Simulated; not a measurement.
**Relaxing GeMo₃**

These are results of DFT PBE, scalar-relativistic, plane waves, PAW, not measurements. Cutoff 420 eV, Γ-centred k mesh, Gaussian smearing, no spin polarisation in the final step.

The start puts GeMo₃ on the Cu3Au (L1_2) structure type (Pm-3m, No. 221), with Ge in place of Au, Mo in place of Cu, at a guessed volume.

```
CELL_PARAMETERS angstrom
3.90722 0.00000 0.00000
0.00000 3.90722 0.00000
0.00000 0.00000 3.90722
ATOMIC_POSITIONS crystal
Ge 0.00000 0.00000 0.00000
Mo 0.00000 0.50000 0.50000
Mo 0.50000 0.00000 0.50000
Mo 0.50000 0.50000 0.00000
```

Cell and atoms relax at zero pressure; the relaxation can't lower the symmetry of the start. After a coarse first stage the cell is made exact in the group found at 0.06 Å.

The zero of energy is the elements' standard structures at the same level; no fitted shifts are applied.

What does it relax into?

It keeps Pm-3m (No. 221). The result has the Cu3Au (L1_2) structure. Conventional cell: a = 3.953 Å. Ge is coordinated by 12 Mo at 2.80 Å; around Mo lie 4 Ge at 2.80 Å and 8 Mo at 2.80 Å.

Space group Pm-3m (No. 221). a = 3.953 Å, b = 3.953 Å, c = 3.953 Å, α = 90.00°, β = 90.00°, γ = 90.00°
```
atom site symmetry x y z
  Ge    1a m-3m  0.0000  0.0000  0.0000
  Mo    3c    4/mm.m  0.0000  0.5000  0.5000
```

What are its volume, energy, density and gap?

The volume per atom is 15.44 Å³ and the density is 9.69 g/cm³. The energy over the elements is 0.16 eV/atom. The gap on the 12×12×12 mesh is 0 eV (a metal).

The final run used a 12×12×12 mesh on its 4-atom cell and 0.10 eV smearing. For metals, differences of a few meV/atom aren't resolved. Symmetry constrained the relaxation, so the result can be a saddle point. The steps took of the order of 90 core-seconds in all.

Cost: 3 runs of about 1.5 core-minutes in all, on Arm Neoverse N1 (shared hosts).